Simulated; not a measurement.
Method: DFT PBE, scalar-relativistic, plane waves, PAW. All cells share a 420 eV cutoff and Γ-centred k meshes spaced at most about 0.3 Å⁻¹ (about 0.25 or finer for metals, 2π included). No spin polarisation in the final relaxations.

All energies are static (0 K, no zero-point motion).

Two relaxed structures of MgCdSe₂:

A.

```cif
data_structure
_symmetry_space_group_name_H-M 'P-6m2'
_symmetry_Int_Tables_number 187
_cell_length_a 3.8891
_cell_length_b 3.8891
_cell_length_c 7.0766
_cell_angle_alpha 90.000
_cell_angle_beta 90.000
_cell_angle_gamma 120.000
_cell_volume 92.69
loop_
_atom_site_label
_atom_site_type_symbol
_atom_site_symmetry_multiplicity
_atom_site_Wyckoff_symbol
_atom_site_fract_x
_atom_site_fract_y
_atom_site_fract_z
_atom_site_occupancy
Mg1 Mg 1 f 0.66667 0.33333 0.50000 1
Cd1 Cd 1 e 0.66667 0.33333 0.00000 1
Se1 Se 2 g 0.00000 0.00000 0.74160 1
```

B.

```cif
data_structure
_symmetry_space_group_name_H-M 'P3m1'
_symmetry_Int_Tables_number 156
_cell_length_a 4.2245
_cell_length_b 4.2245
_cell_length_c 6.8187
_cell_angle_alpha 90.000
_cell_angle_beta 90.000
_cell_angle_gamma 120.000
_cell_volume 105.39
loop_
_atom_site_label
_atom_site_type_symbol
_atom_site_symmetry_multiplicity
_atom_site_Wyckoff_symbol
_atom_site_fract_x
_atom_site_fract_y
_atom_site_fract_z
_atom_site_occupancy
Mg1 Mg 1 b 0.33333 0.66667 0.57960 1
Cd1 Cd 1 a 0.00000 0.00000 0.04573 1
Se1 Se 1 b 0.33333 0.66667 0.19901 1
Se2 Se 1 c 0.66667 0.33333 0.72066 1
```

Question: Which would you expect to be lower, and how large is the difference?

Answer: B is lower, by 190 meV/atom. A has Mg and Cd ordered on tungsten carbide sites, space group P-6m2 (No. 187), 23.2 Å³/atom and no gap on its mesh; B has space group P3m1 (No. 156), 26.3 Å³/atom and a gap of 1.11 eV. Counting Se atoms around Cd and Mg (those within 1.25 times the shortest such distance or 1.15 times the sum of covalent radii, 1.27 where that leaves under three; a plus sign parts nearer from farther groups), A has Mg 6, Cd 6 and B has Mg 4, Cd 3+3. The lower one is the more open, so pressure narrows the difference. In A, Mg is surrounded by 6 Se at 2.82 Å; Cd has 6 Se at 2.90 Å; around Se lie 3 Mg at 2.82 Å and 3 Cd at 2.90 Å. In B, Mg has 4 Se at 2.60–2.62 Å; around Cd lie 3 Se at 2.65 Å and 3 Se at 3.30 Å; Se on its first site has 1 Mg at 2.60 Å and 3 Cd at 2.65 Å; 1 more site not described. Both come from invented guesses. A third cell relaxed alike, in Cm, lies 107 meV/atom below the lower of the two.

Kohn–Sham gaps at this level usually fall short of measured ones. The zero gap of P-6m2 may come from the functional, which often closes small gaps. Cells relaxed within their symmetry can be saddle points.

Run times: 3 of the runs behind this (PBE cell relaxation; inputs of 4 atoms) took 34 s to 1.9 min of wall time each, on one thread of Arm Neoverse V1. Launch command: `dft run input.yaml --threads 1 --pin off --max-ram 2560MiB --backend cpu --events-out ev --progress --plain --runs-dir out`. The hosts were shared, and the program was a development build.
